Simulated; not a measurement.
Ni, hcp: geometry optimisation

Computed with DFT, BLYP, plane waves (420 eV) with PAW, scalar-relativistic. (PAW data from PBE, frozen cores regenerated.)

k-point mesh 14×14×8, Fermi-Dirac smearing 0.1 eV, no spin polarisation. Cell and atoms relax.

Starting structure:

```yaml
crystal:
  lattice:
    - [2.491755966, 0.0, 0.0]
    - [-1.245877983, 2.1579239666, 0.0]
    - [0.0, 0.0, 4.0690374925]
  atoms:
    - { symbol: Ni, position: [0.3333333333, 0.6666666667, 0.25] }
    - { symbol: Ni, position: [0.6666666667, 0.3333333333, 0.75] }
hamiltonian:
  xc: blyp
  pseudopotentials:
    kind: paw
    paw:
      Ni: "pseudopotentials/Ni.paw"
basis:
  ecutwfc: 420
  fft_grid_basis: typed
kpoints:
  mp_grid: { grid: [14, 14, 8], shift: [0, 0, 0] }
magnetization:
  spin_polarized: false
scf:
  occupations: { method: fermi_dirac, width: 0.1 }
relax:
  max_steps: 60
  f_tol: 0.01
  cell: {}
```

Q: What cell does the relaxation end in?

A: P6_3/mmc with a = 2.523 Å, c = 4.156 Å (c/a = 1.648); 11.45 Å³ per atom against 10.94 at the start (4.7 %).

Q: How much energy does the relaxation gain?

A: 13.7 meV per atom.

Path of the relaxation (the plane waves are chosen anew near the end, which can shift the energy a little):

```
step  E − E(final) (meV/atom)  V (Å³/atom)  P (GPa)  max force (eV/Å)
   0                    13.70       10.940     8.72             0.000
   1                     3.76       11.186     4.24             0.000
   2                     0.32       11.430     0.31             0.000
   3                     0.29       11.451     0.00             0.000
   4                     0.29       11.451     0.00             0.000
   5                     0.00       11.451     0.05             0.000
   6                     0.00       11.454     0.00             0.000
   7                     0.00       11.454     0.00             0.000
```

Spin polarisation is off here; a magnetic state may lie lower.

Timing: the BLYP relaxation behind this (2 atoms in its input) took 14 s of wall time on 2 threads (processor not recorded). The program was a development build.
